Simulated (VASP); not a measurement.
Runs of VASP 6.6.1 on GeSe. All rows change the cell; the cell of one of them follows. It takes space group F-43m (No. 216, cubic). Conventional cell: a = 5.771 Å, b = 5.771 Å, c = 5.771 Å, α = 90.00°, β = 90.00°, γ = 90.00°. Ge (site symmetry -43m) is surrounded by 4 Se at 2.50 Å. Around Se (site symmetry -43m) lie 4 Ge at 2.50 Å. The cell was built by a generator and needn't be a form met in nature.

```csv
task,cell,k mesh,cutoff (eV),smearing,gap on the mesh (eV),pressure (GPa),relaxed volume (Å³/atom)
relaxation of cell and atoms,"relaxed from: ordered vacancies on the anion sites of fluorite (F-43m, No. 216)",6 × 6 × 6,600,gaussian 0.1 eV,0.16,0.0,32.02
single point,"ordered vacancies on the anion sites of fluorite (F-43m, No. 216)",10 × 10 × 10,520,gaussian 0.01 eV,none,0.1,-
single point,"ordered vacancies on the anion sites of fluorite (F-43m, No. 216)",16 × 16 × 16,520,gaussian 0.1 eV,none,0.1,-
single point,"ordered vacancies on the anion sites of fluorite (F-43m, No. 216)",6 × 6 × 6,520,gaussian 0.1 eV,(a),0.1,-
relaxation of cell and atoms,"relaxed from: ordered vacancies on the anion sites of fluorite (F-43m, No. 216)",16 × 16 × 16,600,gaussian 0.1 eV,none,0.0,32.02
relaxation of cell and atoms,"relaxed from: ordered vacancies on the anion sites of fluorite (F-43m, No. 216)",10 × 10 × 10,600,gaussian 0.01 eV,0.01,0.0,32.08
```

Alike in all rows: level PBE; potentials or basis VASP PAW PBE potentials, release 64 (Ge_d, Se); no spin polarisation.

Q: Estimate the missing entries.

A: (a) 0.15.

Caveats: the volume moved by over 15 % at a fixed basis, so the end points are rough (some runs).

A k mesh can miss the band edges, and the runs leave out spin-orbit coupling on Ge, Se.

A gap of «none» marks a metal or a gap under the smearing width.

Wall time of the runs with 2 atoms in the input: PBE single point (3 runs), 17 to 72 s each; PBE cell relaxation (3 runs), 32 s to 1.8 min each. They ran on one MPI rank of Intel Xeon 6975P-C (Granite Rapids). Launch command: `mpirun -np 1 vasp_std > vasp.out`. The times give a sense of scale, and aren't a controlled comparison. The hosts were shared, so the times are rough.
